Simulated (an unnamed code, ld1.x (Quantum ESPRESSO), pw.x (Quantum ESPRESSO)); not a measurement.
From atom to crystal: PAW potential for iridium (Ir)

```
Element                 : Ir
Generator               : ld1.x (Quantum ESPRESSO) 7.5
Type                    : PAW
Functional              : PBE
Relativity              : scalar-relativistic
Frozen core             : [Xe] 4f14
Valence charge          : 9
Reference configuration : 5d7 6s2 6p0
Partial waves           : 6s (bound): rcut 1.70, rcutus 2.35 bohr; 6s channel at 3.95 Ry: rcut 1.70, rcutus 2.35 bohr; 6p (bound, empty): rcut 2.95, rcutus 3.50 bohr; 6p channel at 1.1 Ry: rcut 2.95, rcutus 3.50 bohr; 5d (bound): rcut 1.45, rcutus 1.95 bohr; 5d channel at -0.07 Ry: rcut 1.45, rcutus 1.95 bohr
Local potential         : all-electron potential smoothed inside 2.20 bohr (lloc = -1)
Core correction         : Bessel-smoothed model core, default radius (core density twice the valence density)
Augmentation charge     : GAUSS, radius 1.35 bohr
```

Atomic tests: cutoffs needed: 30 Ry and 50 Ry (the cutoffs (Ry, on a coarse ladder) from which the occupation-weighted sum of valence levels, in a spherical-Bessel basis at the reference potential, stays within 10 and 1 mRy of its value at 400 Ry); ghost test: no extra level below or beside the all-electron valence levels (s, p, d, f tested) (spherical-Bessel basis up to 400 Ry, 20 bohr box); largest excitation error: -109 meV (all-electron minus pseudo) for 5d6 6s0 6p0, out of 7 test configurations.

Crystal test: sc Ir in pw.x 7.5, no spin, 13³ k-points, Fermi–Dirac smearing 0.01 Ry, cutoffs 60/480 Ry. The reference is all-electron LAPW (unnamed code) with the same functional, mesh and smearing; V0 and B0 come from Birch–Murnaghan fits to the pressures at five volumes. Errors are pseudo minus all-electron; Δ is the rms difference of the E(V) curves that follow from these fits, minima aligned, over ±6 % about the mean V0. Mesh and smearing are coarse, so the numbers serve the comparison and aren't converged zero-temperature values; the lattice is a test structure that the element need not adopt.

| V (Å³/atom) | P all-electron (GPa) | P pseudo (GPa) |
| --- | --- | --- |
| 16.105 | 15.75 | 13.57 |
| 16.529 | 7.96 | 5.88 |
| 16.953 | 1.24 | -0.75 |
| 17.377 | -4.54 | -6.42 |
| 17.801 | -9.51 | -11.30 |

All-electron: a0 = 2.573 Å (V0 = 17.04 Å³/atom), B0 = 242.7 GPa.

Pseudopotential: mean pressure error (GPa): -1.98; a0 (Å): 2.566; a0 error (%): -0.27; B0 error (%): +2.5; Δ (meV/atom): 7.3. The largest radius (3.50 bohr) exceeds half the bond length (2.43 bohr), so the spheres overlap, which is one possible source of error among others.

Question: At the middle volume, how do free energy and pressure move when the wave cutoff is lowered (ecutrho held at 480 Ry)?

Answer:

```csv
cutoff (Ry),shift of F (meV/atom),shift of P (GPa)
27,+145.7,-2.63
36,+89.1,-1.67
48,+4.6,-0.08
```

The run at the middle volume (84 k-points, 8 iterations) took about 16 s on one core of a shared host (Neoverse-V1, 32 threads, 247 GiB, load 22).
